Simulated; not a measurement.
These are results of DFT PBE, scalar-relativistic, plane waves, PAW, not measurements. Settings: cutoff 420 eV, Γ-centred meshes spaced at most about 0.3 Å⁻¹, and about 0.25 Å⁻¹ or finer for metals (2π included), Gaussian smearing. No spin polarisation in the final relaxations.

These are static total energies at zero pressure. All come from trial cells, and lower structures may exist.

Question: Which of these relaxed structures of MoRu2 is the lowest in energy?
A.

Space group Fm-3m (No. 225). a = 5.882 Å, b = 5.882 Å, c = 5.882 Å, α = 90.00°, β = 90.00°, γ = 90.00°
```
atom  site  symmetry       x       y       z
  Mo    4a      m-3m  0.0000  0.0000  0.0000
  Ru    8c      -43m  0.2500  0.2500  0.7500
```

B.

Space group P4_2/nmc:1 (No. 137). a = 2.665 Å, b = 2.665 Å, c = 13.089 Å, α = 90.00°, β = 90.00°, γ = 90.00°
| atom | site | symmetry | x | y | z |
| --- | --- | --- | --- | --- | --- |
| Mo | 2b | -4m2 | 0.0000 | 0.0000 | 0.5000 |
| Ru | 4d | 2mm. | 0.5000 | 0.0000 | 0.1829 |

C.

Space group Fd-3m:1 (No. 227). a = 7.116 Å, b = 7.116 Å, c = 7.116 Å, α = 90.00°, β = 90.00°, γ = 90.00°
```json
{"atom": "Mo", "site": "8b", "symmetry": "-43m", "x": "0.2500", "y": "0.7500", "z": "0.2500"}
{"atom": "Ru", "site": "16c", "symmetry": ".-3m", "x": "0.1250", "y": "0.1250", "z": "0.1250"}
```

D.

Space group P4/mmm (No. 123). a = 2.790 Å, b = 2.790 Å, c = 6.026 Å, α = 90.00°, β = 90.00°, γ = 90.00°
| atom | site | symmetry | x | y | z |
| --- | --- | --- | --- | --- | --- |
| Mo | 1a | 4/mmm | 0.0000 | 0.0000 | 0.0000 |
| Ru | 2h | 4mm | 0.5000 | 0.5000 | 0.3022 |

Answer: C. It has the cubic Laves (C15) type, space group Fd-3m (No. 227); the next, D, with space group P4/mmm (No. 123), lies 90 meV/atom higher. Counting all near atoms (those within 1.25 times the shortest distance at each site; a plus sign parts nearer from farther groups), the lowest has Mo 16, Ru 6+6 and the next has Mo 12, Ru 1+8. Even the lowest lies +0.32 eV/atom against the elements.

Cells relaxed within their symmetry can be saddle points. Some structure types and database cells were kept out of the candidates from the start, so a known form may be missing.

Timing: 4 of the runs behind this (PBE cell relaxation; inputs of 3 to 6 atoms) took 33 s to 3.6 min of wall time each, on one thread of Intel Xeon Platinum 8259CL (Skylake/Cascade Lake). Launch command: `dft run input.yaml --threads 1 --pin off --max-ram 2560MiB --backend cpu --events-out ev --progress --plain --runs-dir out`. The hosts were shared with other jobs. The program was a development build.
